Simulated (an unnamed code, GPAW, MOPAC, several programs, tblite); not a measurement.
Many methods on one cell: MgBrI (Janus 1T monolayer)

A free-standing Janus 1T monolayer of MgBrI, relaxed with r2SCAN in the unnamed code, was computed with several methods. In-plane lattice: a = 4.038 Å, b = 4.038 Å, γ = 120.0°; thickness between the outer nuclei 3.15 Å. Mg has 3 Br at 2.74 Å and 3 I at 2.90 Å; Br has 3 Mg at 2.74 Å; I has 3 Mg at 2.90 Å. (Calculated; spin-unpolarised; the phase may be known or hypothetical.)

```
Mg Br I
1.0
     4.03773    0.00000    0.00000
    -2.01886    3.49678    0.00000
     0.00000    0.00000   30.14677
Mg Br I
1 1 1
Direct
  0.00000 0.00000 0.30174
  0.33333 0.66667 0.34919
  0.66667 0.33333 0.24469
```
Two periodic directions, a and b.

Gaps and times are for a single point on this cell. Times are rough, from shared hosts (Arm Neoverse V1), and each method has its own mesh and cell size. PM6 (MOPAC), PM7 (MOPAC), GFN1-xTB (tblite), GFN2-xTB (tblite) treat a cluster of cells at its zone centre, which samples few k points: where these miss a band edge, the gap comes out too large for that reason alone. Gaps from k meshes are read at a limited set of points (mesh, symmetry points, PBE's band edges), so each method's own least gap may be somewhat smaller. xTB and the PM methods were fitted mostly to molecules, and can miss a solid's gap by electronvolts. Minimal bases can be far off for gaps. GLLB-SC's gap includes the derivative discontinuity. d marks a direct gap, i an indirect one (no mark: not told apart), a dash a value that wasn't computed or didn't pass its checks.

```tsv
method	kind	gap (eV)	atoms computed	processor time
PM7 (MOPAC)	semi-empirical	8.93	27	-
PM6 (MOPAC)	semi-empirical	5.84	27	-
GFN1-xTB (tblite)	tight binding	2.75	27	-
GFN2-xTB (tblite)	tight binding	4.78	27	-
light PBE (260 eV and a coarse mesh)	light plane-wave	3.60 d	3	4.8 s
PBE/single zeta (GPAW)	small basis	3.78 d	3	-
PBE	semilocal	3.59 d	3	23 s
r2SCAN	semilocal	4.35 d	3	61 s
GLLB-SC (GPAW)	model potential	6.35	3	-
```

Against r2SCAN (4.35 eV) and with closed or daggered gaps left aside, the nearest gap at the points sampled is that of GFN2-xTB (tblite) (+0.43 eV) and the farthest that of PM7 (MOPAC) (+4.58 eV). r2SCAN is only a yardstick of convenience: semilocal gaps usually lie below measured ones, which GLLB-SC and hybrids aim to mend.

Spin-orbit coupling is left out, which matters wherever the heavy atoms make up the band edges.
